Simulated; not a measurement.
Start of a relaxation of Li:

```cif
data_structure
_symmetry_space_group_name_H-M 'Cmmm'
_symmetry_Int_Tables_number 65
_cell_length_a 5.2399
_cell_length_b 7.4926
_cell_length_c 3.7339
_cell_angle_alpha 90.000
_cell_angle_beta 90.000
_cell_angle_gamma 90.000
_cell_volume 146.59
loop_
_atom_site_label
_atom_site_type_symbol
_atom_site_symmetry_multiplicity
_atom_site_Wyckoff_symbol
_atom_site_fract_x
_atom_site_fract_y
_atom_site_fract_z
_atom_site_occupancy
Li1 Li 4 f 0.25000 0.25000 0.50000 1
Li2 Li 4 g 0.74883 0.00000 0.00000 1
```

Level of theory: DFT PBE, scalar-relativistic, plane waves, PAW. Cutoff 420 eV, Gaussian smearing, Γ-centred meshes. Cell and atoms relax on a converged mesh. In metals the finer mesh still leaves noise of several meV/atom or more. The steps can't lower the symmetry of their start. No spin polarisation.

A guess keeps its type if space group and coordination stay and the shape of the cell changes little (axis ratios within about 15 %, angles within 6°); the volume may change.

Task: Does this structure survive the relaxation?

Result: It doesn't keep its type. The symmetry goes from Cmmm (No. 65) to P6/mmm (No. 191), and the primitive cell from 4 to 1 atom. The end has the simple hexagonal type. The volume per atom grows by 10.5 %, from 18.3 to 20.2 Å³. The shortest distance goes from 2.61 Å (Li–Li) to 2.71 Å (Li–Li). Counting neighbours within 15 % of an atom's shortest distance, the start has Li 6 and the end Li 8. In detail, at the end around Li lie 2 Li at 2.71 Å and 6 Li at 2.94 Å.

```cif
data_structure
_symmetry_space_group_name_H-M 'P 1'
_symmetry_Int_Tables_number 1
_cell_length_a 2.9350
_cell_length_b 2.9350
_cell_length_c 2.7135
_cell_angle_alpha 90.000
_cell_angle_beta 90.000
_cell_angle_gamma 120.000
_cell_volume 20.24
loop_
_atom_site_label
_atom_site_type_symbol
_atom_site_fract_x
_atom_site_fract_y
_atom_site_fract_z
_atom_site_occupancy
Li1 Li 0.00000 0.00000 0.50000 1
```

Energies count from the standard state of Li at the same level.

Task: At what energy does it end?

Result: +0.06 eV/atom. It lies above the standard state, so it could only be metastable.

The last run used a 10×10×16 mesh (in the run's order of axes) for its 4-atom cell and Gaussian smearing of 0.10 eV. The end has Cmmm (No. 65) at a tolerance of 0.01 Å; the cell shown is made exact in the group found at 0.05 Å. A later test with randomly moved atoms led to a structure 66 meV/atom lower, so this end is a saddle point or a shallow minimum.

Wall times with 4 atoms in the input, where recorded: PBE single point, 1.2 s; PBE cell relaxation (2 runs), 27 s to 4.4 min each. They ran on one thread of Arm Neoverse V1. Launch command: `dft run input.yaml --threads 1 --pin off --max-ram 2560MiB --backend cpu --events-out ev --progress --plain --runs-dir out`. Each time covers all that its run computed. The hosts were shared with other jobs. The program was a development build.
